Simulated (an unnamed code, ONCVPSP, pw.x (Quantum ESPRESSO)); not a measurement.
**copper: does the ONCV potential hold in the solid?**

- Element: Cu
- Generator: ONCVPSP 4.0.1.1 (patched build)
- Type: optimised norm-conserving Vanderbilt (ONCV)
- Functional: PBE
- Relativity: scalar-relativistic
- Frozen core: [Ne]
- Valence charge: 19
- Reference configuration: 3s2 3p6 3d10 4s1
- Partial waves: 3s+4s: rc 1.30 bohr, ncon 5, nbas 8, qcut 10.5 1/bohr, 2 projectors; 3p: rc 1.00 bohr, ncon 4, nbas 8, qcut 14.6 1/bohr, 2 projectors, debl 3.5 Ha; 3d: rc 1.50 bohr, ncon 4, nbas 9, qcut 9.9 1/bohr, 2 projectors, debl 2.2 Ha
- Local potential: polynomial inside 0.65 bohr (lpopt 5, dvloc0 -1 Ha)
- Core correction: Teter function, fcfact 4, rcfact 1.45

Crystal test: bcc Cu in pw.x 7.5, no spin, 16³ k-points, Fermi–Dirac smearing 0.01 Ry, cutoffs 120/480 Ry. The reference is all-electron LAPW (unnamed code) with the same functional, mesh and smearing; V0 and B0 come from Birch–Murnaghan fits to the pressures at five volumes. Errors are pseudo minus all-electron; Δ is the rms difference of the E(V) curves that follow from these fits, minima aligned, over ±6 % about the mean V0. Mesh and smearing are coarse, so the numbers serve the comparison and aren't converged zero-temperature values; the lattice is a test structure that the element need not adopt.

```
V (Å³/atom)  P all-electron (GPa)  P pseudo (GPa)
     11.418                  7.97            6.27
     11.719                  3.63            0.70
     12.019                 -0.10           -4.11
     12.319                 -3.30           -8.22
     12.620                 -6.04          -11.65
```

All-electron: a0 = 2.885 Å (V0 = 12.01 Å³/atom), B0 = 138.4 GPa.

Pseudopotential: mean pressure error (GPa): -3.83; a0 (Å): 2.865; a0 error (%): -0.71; B0 error (%): +43.4; Δ (meV/atom): 9.3. This is a poor potential for the solid. Atomic configuration tests: 1 of 4 tests not solved or not reliable.

Q: At the middle volume, how do free energy and pressure move when the wave cutoff is lowered (ecutrho kept at four times it)?

A:

```csv
cutoff (Ry),shift of F (meV/atom),shift of P (GPa)
54,+33702.2,-1712.83
72,+3623.3,-330.55
96,+71.7,-10.52
```

The run at the middle volume (145 k-points, 10 iterations) took about 51 s on one core of a shared host (AMD EPYC 7R32, 96 threads, 187 GiB, load 8).
